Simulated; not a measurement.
## LaHg: energy above zero pressure cell and dispersion energy against volume per atom

Plane-wave density functional theory, PAW datasets, Gaussian smearing 0.05 eV: one cell with all forces under 0.002 eV/angstrom; stress (xx yy zz yz xz xy) and pressure positive in compression; spin moments; energy counted from the lowest of this functional's runs near zero pressure. The results are calculated, by an electronic-structure code.

Cell of the first row (space group Pm-3m, No. 221):
```
LaHg
1.0
      3.8265     0.0000     0.0000
      0.0000     3.8265     0.0000
      0.0000     0.0000     3.8265
La Hg
1 1
Direct
  0.00000 0.00000 0.00000
  0.50000 0.50000 0.50000
```

Settings of every row: functional r2SCAN; exact exchange fraction 0; fraction rule fixed; exchange screening 0 Å⁻¹; dispersion D3(BJ)-ATM; spin treatment none; moment partition spheres; spin axis none; wave cutoff 500 eV; k mesh 8x8x8; SCF start atoms; lower state search light; symmetry use detected.

Atom first moment, atom hubbard u: 0 on all atoms.

Limits: no spin-orbit coupling, which matters for these elements.

```csv
row,volume per atom (Å³),energy above zero pressure cell (meV per atom),dispersion energy (meV per atom),pressure (GPa)
1,28.014,?,?,?
2,28.245,5.92,-183.3,2.09
3,28.597,2.23,-181.3,1.26
4,28.639,1.92,-181,1.17
5,29.181,0,-178,0
6,29.765,2.11,-174.9,-1.12
7,30.348,8.09,-171.9,-2.12
```

Question: what energy above zero pressure cell and dispersion energy should row 1 give?

Worked fit of energy above zero pressure cell. Take u = (V_r/V)^(2/3) − 1 with V_r = 28.91 Å³ an atom, which is twice the finite (Eulerian) strain; such expansions in the strain, on which the Birch-Murnaghan equation of state is built, carry the rest volume and the bulk modulus. The shown rows have u = 0.01564, 0.00728, 0.0063, -0.0062, -0.01924, -0.03184. Least squares give energy above zero pressure cell = 0.462 + 152.34 × u + 12481.3 × u² + 5438 × u³ meV per atom; a parabola predicts inner rows, each left out in turn, worse (root mean square 0.024 against 0.0081 meV per atom). All shown rows lie on it to the printed digit. Its lowest point lies at u = -0.0061, or V = 29.18 Å³ an atom, and the curvature there gives the bulk modulus at fixed shape and fractions, B = (4/9)(1 + u)² E″(u)/V = 59.7 GPa. The withheld row has u = 0.02121, so the fit gives 0.462 + 152.34 × (0.02121) + 12481.3 × (0.02121)² + 5438 × (0.02121)³ = 9.36 meV per atom.

The calculation gave 9.35 meV per atom. The fit lies 0.01 meV per atom (0.11 % of the column's range) above it, one unit of the last digit. This row lies beyond the range of the fit.

Worked fit of dispersion energy. Take u = (V_r/V)^(2/3) − 1 with V_r = 28.91 Å³ an atom, which is twice the finite (Eulerian) strain; such expansions in the strain, on which the Birch-Murnaghan equation of state is built, carry the rest volume and the bulk modulus. The shown rows have u = 0.01564, 0.00728, 0.0063, -0.0062, -0.01924, -0.03184. Least squares give dispersion energy = −179.5 − 241.5 × u − 88 × u² meV per atom. All shown rows lie on it to the printed digit. The withheld row has u = 0.02121, so the fit gives −179.5 − 241.5 × (0.02121) − 88 × (0.02121)² = -184.7 meV per atom.

The calculation gave -184.6 meV per atom. The fit lies 0.1 meV per atom (0.79 % of the column's range) below it, one unit of the last digit. This row lies beyond the range of the fit.

The other values of row 1: pressure 2.67 GPa.

Cost: 7 timed runs behind this (inputs of 2 atoms) took 2 to 2.1 s of wall time each (median 2.1 s), on 4 threads of Arm Neoverse V1. Launch command: `dft run input.yaml --threads 4 --pin off --max-ram 6144MiB --backend cpu --events-out ev --progress --plain --runs-dir out`. The hosts were shared, and the program was a development build.
